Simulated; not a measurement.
The calculation used DFT PBE, scalar-relativistic, plane waves, PAW. All cells share a 420 eV cutoff and Γ-centred k meshes spaced at most about 0.3 Å⁻¹ (about 0.25 or finer for metals, 2π included). No spin polarisation.

All energies are static (0 K, no zero-point motion).

Compare these two cells of Cd3HgO4, each relaxed at this level.

A.

Space group P4/mmm (No. 123). a = 3.389 Å, b = 3.389 Å, c = 9.690 Å, α = 90.00°, β = 90.00°, γ = 90.00°
```
atom  site  symmetry       x       y       z
  Cd    2g       4mm  0.0000  0.0000  0.7464
  Cd    1d     4/mmm  0.5000  0.5000  0.5000
  Hg    1c     4/mmm  0.5000  0.5000  0.0000
   O    1a     4/mmm  0.0000  0.0000  0.0000
   O    2h       4mm  0.5000  0.5000  0.2563
   O    1b     4/mmm  0.0000  0.0000  0.5000
```

B.

Space group I4/mmm (No. 139). a = 4.775 Å, b = 4.775 Å, c = 9.761 Å, α = 90.00°, β = 90.00°, γ = 90.00°
```csv
atom,site,symmetry,x,y,z
Cd,4d,-4m2,0.5000,0.0000,0.2500
Cd,2b,4/mmm,0.5000,0.5000,0.0000
Hg,2a,4/mmm,0.0000,0.0000,0.0000
O,4c,mmm.,0.5000,0.0000,0.0000
O,4e,4mm,0.5000,0.5000,0.2399
```

Problem. Which arrangement of the elements on these sites is preferred, and by what margin?

Solution. They are level within the accuracy (4 meV/atom apart, with B the lower in these runs). The two share one framework of sites and differ in which element sits where. A has Cd and Hg ordered on rock salt sites, space group P4/mmm (No. 123), 13.9 Å³/atom and no gap on its mesh; B has Cd and Hg ordered on rock salt sites, space group I4/mmm (No. 139), 13.9 Å³/atom and no gap. Counting O atoms around Cd and Hg (those within 1.25 times the shortest such distance or 1.15 times the sum of covalent radii, 1.27 where that leaves under three; the shortest distance is added where it exceeds 1.18 times the sum of covalent radii), A and B both have Cd 6, Hg 6 from 2.4 Å. In A, around Cd on a site of symmetry 4mm lie 6 O at 2.39–2.46 Å; around Hg lie 6 O at 2.40–2.48 Å; O on a site of symmetry 4/mmm has 4 Hg at 2.40 Å and 2 Cd at 2.46 Å; 3 more sites not described. In B, around Cd on a site of symmetry -4m2 lie 6 O at 2.39–2.44 Å; Hg has 4 O at 2.39 Å and 2 O at 2.54 Å; around O on a site of symmetry mmm lie 2 Hg at 2.39 Å and 4 Cd at 2.39–2.44 Å; 2 more sites not described. Both come from invented guesses.

The k mesh leaves some 4 meV/atom of noise in the energy of each metallic cell. These runs have no spin–orbit coupling, which can matter for Hg. Cells relaxed within their symmetry can be saddle points.
